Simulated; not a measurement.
## Phases of MnSi at -0.98 GPa

Structure types of MnSi are relaxed in primitive cells with their symmetry kept at -0.98 GPa on PAW files, and LAPW takes those cells. The enthalpy is E + pV at zero temperature, without zero-point motion. Only the types listed were tried, and differences under about 5 meV/atom are mesh noise. The real phase may be another.

All numbers are r²SCAN results (scalar-relativistic) from the program, with Fermi–Dirac smearing of 0.1 eV, spin-polarised from start moments Mn1 3 μB. Methods: LAPW: all electrons, basis error target 0.5 meV/atom; PAW: frozen-core files, cutoff 500 eV.

k meshes: rocksalt 14×14×14, CsCl 14×14×14, zincblende 12×12×12, wurtzite 9×9×5.

Antiferromagnetic order, which Cr and Mn prefer near zero pressure, wasn't tried. Other magnetic orders may lie lower. The PAW files were made under PBE.

Task: Which type is lowest in enthalpy, and by how much?

Result: CsCl, 208 meV/atom below rocksalt. The whole table:

| start type | ends as | a, b, c (Å) | V (Å³/atom) | H − H(lowest), LAPW (meV/atom) | same, PAW | moment (μB/atom) |
| --- | --- | --- | --- | --- | --- | --- |
| rocksalt | rocksalt, Fm-3m | 4.952, 4.952, 4.952 | 15.18 | 208.4 | 216.5 | 1.50 |
| CsCl | CsCl, Pm-3m | 2.782, 2.782, 2.782 | 10.76 | 0.0 | 0.0 | 0.40 |
| zincblende | zincblende, F-43m | 5.589, 5.589, 5.589 | 21.82 | 707.7 | 715.1 | 1.50 |
| wurtzite | flat h-MgO, P6_3/mmc | 4.248, 4.248, 4.701 | 18.37 | 291.2 | 298.8 | 1.51 |

Timing: 8 timed runs behind this (inputs of 2 to 4 atoms) needed 18 s to 4.1 min of wall time each (median 51 s), on 2 threads of Arm Neoverse V2. Launch command: `dft run input.yaml --threads 2 --pin off --max-ram 7168MiB --backend cpu --events-out ev --progress --plain --runs-dir out`. The hosts were shared, and the program was a development build.
